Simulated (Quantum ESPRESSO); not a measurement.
Wanted: the native input for a Quantum ESPRESSO 7.5 run.

* Task: single point
* Functional: PBE
* Potentials or basis: SSSP 1.3 efficiency PBE
* Cutoff: 748 eV
* Density cutoff: 5987 eV
* k mesh: 10 × 10 × 1
* Occupations: cold, width 0.15 eV
* Spin: collinear spin, ferromagnetic start
* Starting moments: [1.0, 1.0, 1.0, 1.0, 0.0, 0.0] μB
* Mixing beta: 0.3
* Most SCF iterations: 120
* SCF threshold: 1.2e-09 Ry

Slab: Ni2C, a slab with vacuum.

```
Ni C
1.0
     2.49200    0.00000    0.00000
    -1.24600    2.15814    0.00000
     0.00000    0.00000   21.15200
Ni C
4 2
Direct
  0.00000 0.00000 0.30730
  0.33333 0.66667 0.40346
  0.66667 0.33333 0.49962
  0.00000 0.00000 0.59578
  0.00000 0.00000 0.69270
  0.33333 0.66667 0.69270
```

The cell was built by a generator and needn't be a form met in nature.

One way to write it, as run:

pw.in

```
&CONTROL
  calculation = 'scf'
  prefix = 'pwscf'
  outdir = './tmp'
  pseudo_dir = './pseudo'
  tprnfor = .true.
  tstress = .true.
  disk_io = 'nowf'
/
&SYSTEM
  ibrav = 0
  nat = 6
  ntyp = 2
  ecutwfc = 55
  ecutrho = 440
  nbnd = 55
  occupations = 'smearing'
  smearing = 'mv'
  degauss = 0.0110248
  nspin = 2
  starting_magnetization(1) = 0.0556
  starting_magnetization(2) = 0
/
&ELECTRONS
  conv_thr = 1.2d-09
  electron_maxstep = 120
  mixing_beta = 0.3
/
ATOMIC_SPECIES
Ni    58.6934 ni_pbe_v1.4.uspp.F.UPF
C     12.0110 C.pbe-n-kjpaw_psl.1.0.0.UPF
CELL_PARAMETERS angstrom
   2.4920000000    0.0000000000    0.0000000000
  -1.2460000000    2.1581353062    0.0000000000
   0.0000000000    0.0000000000   21.1520000000
ATOMIC_POSITIONS crystal
Ni     0.0000000000    0.0000000000    0.3072995461
Ni     0.3333333333    0.6666666667    0.4034606657
Ni     0.6666666667    0.3333333333    0.4996217852
Ni     0.0000000000    0.0000000000    0.5957829047
C      0.0000000000    0.0000000000    0.6927004539
C      0.3333333333    0.6666666667    0.6927004539
K_POINTS automatic
10 10 1 0 0 0
```

Potentials or basis: SSSP 1.3 efficiency PBE.

Run with:

```bash
$ OMP_NUM_THREADS=1 pw.x -in pw.in > pw.out
```

It gave:

```json
{
 "Largest force": "0.388 eV/Å",
 "Band gap on the k mesh": "none (metal or under the smearing width)",
 "Net moment": "2.75 μB per cell",
 "Absolute moment": "3.17 μB per cell",
 "Site moments": "Ni +0.78, +0.79, +0.74, +0.57; C -0.01, +0.02 μB",
 "Valence electrons inside the program's atomic spheres": "Ni 15.65, 15.66, 15.70; C 1.75, 1.73"
}
```

It took 16 min on 1 thread of Intel(R) Xeon(R) Platinum 8259CL CPU @ 2.50GHz (Skylake/Cascade Lake) (shared host), peak memory 0.61 GiB.
